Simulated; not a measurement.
Level of theory: DFT PBE, scalar-relativistic, plane waves, PAW. Settings: cutoff 420 eV, Γ-centred meshes spaced at most about 0.3 Å⁻¹, and about 0.25 Å⁻¹ or finer for metals (2π included), Gaussian smearing. No spin polarisation in the final relaxations.

These are static total energies at zero pressure.

Compare these two cells of SnSbS₂, each relaxed at this level.

A.

```yaml
crystal:
  lattice:
    - [4.11290, 0.00000, 0.00000]
    - [0.00000, 4.11290, 0.00000]
    - [0.00000, 0.00000, 5.82890]
  atoms:
    - { symbol: Sn, position: [0.00000, 0.00000, 0.50000] }
    - { symbol: Sb, position: [0.50000, 0.50000, 0.00000] }
    - { symbol: S, position: [0.00000, 0.00000, 0.00000] }
    - { symbol: S, position: [0.50000, 0.50000, 0.50000] }
```

B.

```yaml
crystal:
  lattice:
    - [5.26587, 0.00000, 0.00000]
    - [0.00000, 5.26587, 0.00000]
    - [0.00000, 0.00000, 3.55556]
  atoms:
    - { symbol: Sn, position: [0.50000, 0.50000, 0.50000] }
    - { symbol: Sb, position: [0.00000, 0.00000, 0.00000] }
    - { symbol: S, position: [0.00000, 0.50000, 0.12349] }
    - { symbol: S, position: [0.50000, 0.00000, 0.87651] }
```

Question: Which is lower in energy, and by how much?

Answer: A is lower, by 47 meV/atom. A has Sn and Sb ordered on rock salt sites, space group P4/mmm (No. 123), 24.7 Å³/atom and no gap on its mesh; B has space group P-4m2 (No. 115), 24.6 Å³/atom and no gap. Counting S or Sb atoms around Sn (for each partner element, those within 1.25 times its shortest distance or 1.15 times the sum of covalent radii, where it is the nearest in units of that sum or under 1.3; a plus sign parts groups by distance over the sum of covalent radii; the shortest distance is added where it exceeds 1.18 times the sum of covalent radii), A has Sn 6 from 2.9 Å and B has Sn 4+4 from 3.0 Å. Both come from invented guesses.

Spin–orbit coupling, which can matter for Sb, is left out. In P4/mmm, P-4m2 an odd number of electrons in the primitive cell allows no gap without spin; a larger cell or a magnetic state could open one. Cells relaxed within their symmetry can be saddle points.

Of two of the runs behind this (PBE cell relaxation; inputs of 4 atoms), the shorter took 91 s of wall time and the longer 3.3 min, on one thread of Arm Neoverse V2. Launch command: `dft run input.yaml --threads 1 --pin off --max-ram 2560MiB --backend cpu --events-out ev --progress --plain --runs-dir out`. The hosts were shared, so the times are rough. The program was a development build.
